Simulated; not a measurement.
# La₂OF₂ polymorphs, one row open

All numbers below come from DFT PBE, scalar-relativistic, plane waves, PAW. All cells share a 420 eV cutoff and Γ-centred k meshes spaced at most about 0.3 Å⁻¹ (about 0.25 or finer for metals, 2π included). No spin polarisation.

Temperature and zero-point effects are left out. Rows are sorted by volume; energies count from the lowest form computed. Coordination counts F or O atoms around La (for each partner element, those within 1.25 times its shortest distance or 1.15 times the sum of covalent radii, where it is the nearest in units of that sum or under 1.3; a plus sign parts groups by distance over the sum of covalent radii).

```tsv
row	form	source	atoms	coordination	V (Å³/atom)	gap on mesh (eV)	ΔE (meV/atom)
1	I4/mmm	invented	5	La 4+4	16.5	0	514
2	P-3m1	invented	5	La 6+1	17.0	0	0
3	I4/mmm	invented	5	La 4+4	17.2	0	643
4	P-3m1	invented	5	La 7	19.6	0.30	185
5	P6_3/mmc	invented	10	La 6	19.7	0	?
```

The cell of row 5:

```
CELL_PARAMETERS angstrom
3.64753 0.00000 0.00000
-1.82377 3.15886 0.00000
0.00000 0.00000 17.11981
ATOMIC_POSITIONS crystal
La 0.00000 0.00000 0.65895
La 0.00000 0.00000 0.34105
La 0.00000 0.00000 0.15895
La 0.00000 0.00000 0.84105
O 0.66667 0.33333 0.75000
O 0.33333 0.66667 0.25000
F 0.66667 0.33333 0.08146
F 0.33333 0.66667 0.91854
F 0.33333 0.66667 0.58146
F 0.66667 0.33333 0.41854
```

Problem. How far above the lowest form does the open row lie?

Solution. 225 meV/atom, which puts it above row 4 and below row 1. Counting F or O atoms around La, row 5 has La 6 and the lowest form (row 2) has La 6+1.

An observed structure of this formula, if there is one, may be missing.

Kohn–Sham gaps at this level usually fall short of measured ones. Cells relaxed within their symmetry can be saddle points. Some candidate types were left out of the draw beforehand, so a known form may be missing.
